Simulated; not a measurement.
Level of theory: DFT PBE, scalar-relativistic, plane waves, PAW. All cells share a 420 eV cutoff and Γ-centred k meshes spaced at most about 0.3 Å⁻¹ (about 0.25 or finer for metals, 2π included). No spin polarisation.

Each guess is relaxed in cell and atoms at zero pressure, on a coarse mesh first where it starts far from rest and then on a converged one. The steps can't lower the symmetry of the start, but it can rise. Energies are static (0 K, no zero-point motion).

Two unrelaxed guesses for Zr3Si2F:

Guess 1.

```
CELL_PARAMETERS angstrom
5.02392 0.00000 0.00000
-2.51196 4.35084 0.00000
0.00000 0.00000 4.64434
ATOMIC_POSITIONS crystal
Zr 0.50000 0.00000 0.50000
Zr 0.00000 0.50000 0.50000
Zr 0.50000 0.50000 0.50000
Si 0.00000 0.00000 0.79540
Si 0.00000 0.00000 0.20460
F 0.00000 0.00000 0.50000
```

Guess 2.

```
CELL_PARAMETERS angstrom
5.38245 0.00000 0.00000
-2.69123 4.66134 0.00000
0.00000 0.00000 3.57334
ATOMIC_POSITIONS crystal
Zr 0.00000 0.50000 0.50000
Zr 0.50000 0.50000 0.50000
Zr 0.50000 0.00000 0.50000
Si 0.66667 0.33333 0.00000
Si 0.33333 0.66667 0.00000
F 0.00000 0.00000 0.00000
```

Question: Where do they end, and which end is lower?

Answer: Guess 2 ends lower, by 0.96 eV/atom. Guess 1: P6/mmm at 16.9 Å³/atom → P6/mmm at 27.4 Å³/atom; Guess 2: P6/mmm at 14.9 Å³/atom → P6/mmm at 23.7 Å³/atom. The shortest distance is 2.00 Å (Si–F) in the end of guess 1 and 2.67 Å (Zr–Si) in the end of guess 2. The end of guess 1 holds Si–Si pairs (shortest 2.37 Å); in the end of guess 2 the shortest Si–Si distance is 3.71 Å. End of guess 1. Conventional cell: a = 5.461 Å, c = 6.357 Å. Around Zr lie 2 F at 2.73 Å, 4 Zr at 2.73 Å and 4 Si at 3.38 Å; around Si lie 1 F at 2.00 Å, 1 Si at 2.37 Å and 6 Zr at 3.38 Å; F is surrounded by 2 Si at 2.00 Å and 6 Zr at 2.73 Å. End of guess 2. Conventional cell: a = 6.648 Å, c = 3.714 Å. Zr is surrounded by 4 Si at 2.67 Å, 4 Zr at 3.32 Å, 2 Zr at 3.71 Å and 4 F at 3.81 Å; around Si lie 6 Zr at 2.67 Å, 5 Si at 3.71–3.84 Å and 3 F at 3.84 Å; around F lie 2 F at 3.71 Å, 12 Zr at 3.81 Å and 6 Si at 3.84 Å (long contacts).

Ends held by symmetry can be saddle points. Neither end is the lowest form computed: that has space group R-3m (No. 166) and lies 0.52 eV/atom below the better end. A magnetic state wasn't ruled out in cells without spin, among them P6/mmm at 23.7 Å³/atom, P6/mmm at 27.4 Å³/atom. Some types were kept out of the candidates beforehand, so the set may lack a known form.
